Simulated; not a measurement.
SnPt: reading a single point

```xyz
4
Lattice="1.9814 3.4646 0.0333 -2.1141 3.5412 0.0071 0.0347 0.0309 5.4297" Properties=species:S:1:pos:R:3 pbc="T T T"
Pt   -1.9447    3.4376    0.0392
Pt   -1.9190    3.3871    2.8146
Sn    0.1797    2.5033    1.4855
Sn   -0.0203    4.3374    4.3734
```

Level: PBE, no spin polarisation; 420 eV; 5×5×4 (shifted by 0.5, 0.5, 0.5 steps) mesh; fermi-dirac occupations (width 0.1 eV); the program, fixed geometry.

Metal or insulator?

It is a metal, with about 1.6 states/eV a cell as the mean within 0.25 eV of the Fermi level, mostly Sn p (50 %) and Pt d (32 %).

Where is the largest force?

The largest is on Sn4: 5.21 eV/Å, components (3.67, 2.73, -2.49). It makes 169° with the line to a nearest neighbour, Pt1 at 2.35 Å, pointing away from it.

What do density and ELF say about some of the short contacts?

Pt–Sn at 2.35 Å: least valence density 0.72 e/Å³ and ELF 0.35 there. Pt–Pt at 2.66 Å: least valence density 0.48 e/Å³ and ELF 0.34 there. Both are smooth PAW fields, read partly inside the augmentation spheres.

What does the stress say?

The pressure is 18.9 GPa (compression positive), so with the atoms held at these fractions the cell would first expand; the forces are large, so a full relaxation may end otherwise. The principal stresses 3.4, 16.0, 37.2 GPa differ, so its shape would change too.

Is it stable against the elements?

-0.23 eV an atom against the elements' usual phases (free molecules for gases, crystals otherwise, with no correction for O₂ or N₂), so it is bound against them; other compounds may still compete. Relaxing would lower it.

Origin: a strained cell with displaced atoms, so it need not be a known compound. Caveats: the k mesh is coarse if the cell is a metal; atoms or cell far from equilibrium.

The run behind this (4 atoms in its input) needed 52 s of wall time on 2 threads (processor not recorded). The program was a development build.
